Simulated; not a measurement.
Elements on the sites of an ideal diamond lattice, at a guessed lattice constant:

```
CELL_PARAMETERS angstrom
-5.92438 -5.92438 0.00000
0.00000 5.92438 5.92438
-5.92438 5.92438 -5.92438
ATOMIC_POSITIONS crystal
Si 0.83333 0.16667 0.66667
Si 0.16667 0.33333 0.33333
Si 0.00000 0.50000 0.00000
Si 0.83333 0.66667 0.66667
Si 0.83333 0.16667 0.91667
Si 0.50000 0.50000 0.25000
Si 0.33333 0.66667 0.91667
Si 0.00000 0.00000 0.25000
Ge 0.00000 0.00000 0.00000
Ge 0.33333 0.16667 0.66667
Ge 0.50000 0.50000 0.00000
Ge 0.16667 0.83333 0.33333
Ge 0.33333 0.16667 0.91667
Ge 0.66667 0.33333 0.58333
Ge 0.16667 0.33333 0.58333
Ge 0.66667 0.83333 0.58333
Sn 0.50000 0.00000 0.00000
Sn 0.66667 0.33333 0.33333
Sn 0.33333 0.66667 0.66667
Sn 0.66667 0.83333 0.33333
Sn 0.00000 0.50000 0.25000
Sn 0.83333 0.66667 0.91667
Sn 0.16667 0.83333 0.58333
Sn 0.50000 0.00000 0.25000
```

Cell and atoms were relaxed without symmetry on coarser meshes and computed once more. Level of theory: DFT PBE, scalar-relativistic, plane waves, PAW.

Plane waves to 420 eV, a k mesh through Γ of 5×5×4 on the computed 24-atom cell and Gaussian smearing (0.10 eV); no spin polarisation.

The relaxation ran on 2×2×2 (shifted) and then 3×3×2 k points with a smearing of 0.1 eV, from sites shaken by 0.02 Å.

Q: What does the relaxation give?

A: A volume of 26.42 Å³/atom and no gap on the mesh. It lies 0.10 eV/atom above the elements' standard states (static lattices, no corrections for gases). The atoms leave their sites by 0.17 Å (root mean square) and 0.25 Å at most, and the cell stretches by up to 0.5 % at fixed volume.

```
CELL_PARAMETERS angstrom
-5.97823 -5.98942 -0.00662
0.01292 5.98282 5.95957
-5.92721 5.93119 -5.92138
ATOMIC_POSITIONS crystal
Si 0.84471 0.16917 0.66936
Si 0.17060 0.32069 0.33380
Si 0.00865 0.48720 0.98660
Si 0.82284 0.66269 0.67370
Si 0.85595 0.17748 0.90381
Si 0.47763 0.48895 0.25320
Si 0.32338 0.64522 0.92088
Si 0.01237 0.01582 0.24181
Ge 0.00641 0.01869 0.00250
Ge 0.33394 0.18087 0.67139
Ge 0.48313 0.49284 0.01293
Ge 0.15058 0.84068 0.32154
Ge 0.32531 0.17692 0.91424
Ge 0.67105 0.33650 0.60819
Ge 0.15709 0.31607 0.57231
Ge 0.68671 0.84166 0.59788
Sn 0.50546 0.00054 0.97683
Sn 0.65971 0.34609 0.34927
Sn 0.33669 0.65345 0.66699
Sn 0.67732 0.82768 0.33777
Sn 0.00920 0.49487 0.24139
Sn 0.83387 0.66567 0.92660
Sn 0.15556 0.83752 0.58305
Sn 0.49105 0.99808 0.24899
```

Cost: 2 runs of about 28 core-minutes in all (earlier runs that led there not counted), on Arm Neoverse V2 (shared hosts).